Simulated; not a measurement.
# BiRh: rattling a relaxed structure

The cell was reached from a generator's guess, though it ends in a space group that the part of the Crystallography Open Database at hand lists for this formula.

The calculation used an electronic-structure code, DFT PBE, scalar-relativistic, plane waves, PAW. Settings: cutoff 420 eV, Γ-centred mesh 12×12×6 on the computed 4-atom cell, Gaussian smearing of 0.10 eV; no spin polarisation.

The cell below (4 atoms, space group P6_3/mmc (No. 194)) is relaxed within its symmetry.

```yaml
crystal:
  lattice:
    - [4.17337, 0.00000, 0.00000]
    - [-2.08669, 3.61425, 0.00000]
    - [0.00000, 0.00000, 5.72679]
  atoms:
    - { symbol: Bi, position: [0.33333, 0.66667, 0.25000] }
    - { symbol: Bi, position: [0.66667, 0.33333, 0.75000] }
    - { symbol: Rh, position: [0.00000, 0.00000, 0.00000] }
    - { symbol: Rh, position: [0.00000, 0.00000, 0.50000] }
```

For the test a repeat of it with 8 atoms (edges 4.17, 4.17, 11.45 Å) was strained at random (σ = 1.5 % a component), the atoms were moved at random (σ = 0.15 Å), and all was relaxed again on a coarse 6×6×2 mesh (in the run’s order of axes) with 0.20 eV smearing, with no symmetry imposed.

Spin–orbit coupling, which can matter for Bi, is left out.

Q: What happens?

A: It returns, within 1 meV/atom of the unmoved cell on that mesh and with the same symmetry when read at 0.1 Å. No instability shows in this cell; modes of other wave vectors, which need another repeat, aren't tested.

Wall times, where recorded: PBE single point (8 atoms), 9.9 s; PBE cell relaxation (2 runs, 4 to 8 atoms), 54 s to 4.8 min each. They ran on one thread of Arm Neoverse V1. Launch command: `dft run input.yaml --threads 1 --pin off --max-ram 2560MiB --backend cpu --events-out ev --progress --plain --runs-dir out`. Each time covers all that its run computed. The hosts were shared, and the program was a development build.
